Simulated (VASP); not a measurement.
**From an unnamed-code input to VASP: CaS (strained CsCl)**

Unnamed-code input

```yaml
crystal:
  lattice:
    - [3.4857294426, -0.0558056725, -0.0558056725]
    - [-0.0558056725, 3.4857294426, -0.0558056725]
    - [-0.0558056725, -0.0558056725, 3.4857294426]
  atoms:
    - { symbol: Ca, position: [0.0, 0.0, 0.0] }
    - { symbol: S, position: [0.5, 0.5, 0.5] }
kpoints:
  mp_grid: { grid: [8, 8, 8] }
  band_path:
    path:
      - [0.0, 0.0, 0.0]
      - [0.0, 0.5, 0.0]
      - [0.5, 0.5, 0.0]
      - [0.5, 0.5, 0.5]
      - [0.0, 0.5, 0.5]
    npoints: 1
hamiltonian:
  xc: pbe
scf:
  occupations: { method: fermi_dirac, width: 0.02 }
  n_extra_bands: 4
output:
  forces: true
  stress: true
  eigenvalues: true
```

**Question.** Write VASP inputs for this cell and level of theory.

**Answer.** 

INCAR

```
GGA = PE
SIGMA = 0.02
PREC = Accurate
NBANDS = 15
LCHARG = .FALSE.
LASPH = .TRUE.
ENCUT = 520
EDIFF = 1E-7
IBRION = -1
ISIF = 2
ISMEAR = -1
NSW = 0
LREAL = .FALSE.
LWAVE = .FALSE.
NELM = 120
```

KPOINTS

```
KPOINTS created by Atomic Simulation Environment
0
Gamma
8 8 8
0 0 0
```

KPOINTS_OPT

```
special points
5
Reciprocal
0.0000000000 0.0000000000 0.0000000000 1
0.0000000000 0.5000000000 0.0000000000 1
0.5000000000 0.5000000000 0.0000000000 1
0.5000000000 0.5000000000 0.5000000000 1
0.0000000000 0.5000000000 0.5000000000 1
```

POSCAR

```
Ca S
 1.0000000000000000
     3.4857294425999998   -0.0558056725000000   -0.0558056725000000
    -0.0558056725000000    3.4857294425999998   -0.0558056725000000
    -0.0558056725000000   -0.0558056725000000    3.4857294425999998
 Ca  S
   1   1
Cartesian
  0.0000000000000000  0.0000000000000000  0.0000000000000000
  1.6870590487999997  1.6870590487999997  1.6870590487999999
```

VASP ran with the recommended PBE PAW datasets (16 valence electrons in the cell). Other inputs would serve too.

```tsv
	unnamed code	VASP
gap between bands v and c	1.36 eV	1.36 eV
least direct gap	1.36 eV	1.36 eV
pressure	0.3 GPa	0.5 GPa
```

The two codes use different PAW datasets and cutoffs. VASP's cell holds 16 valence electrons and the unnamed code's 16. The unnamed code's stress includes a Pulay correction; VASP's doesn't.

Timing: the PBE single point behind this (2 atoms in its input) took 17 s of wall time on one MPI rank of Intel Xeon 6975P-C. Command: `mpirun -np 1 vasp_std`. The host was shared with other jobs.
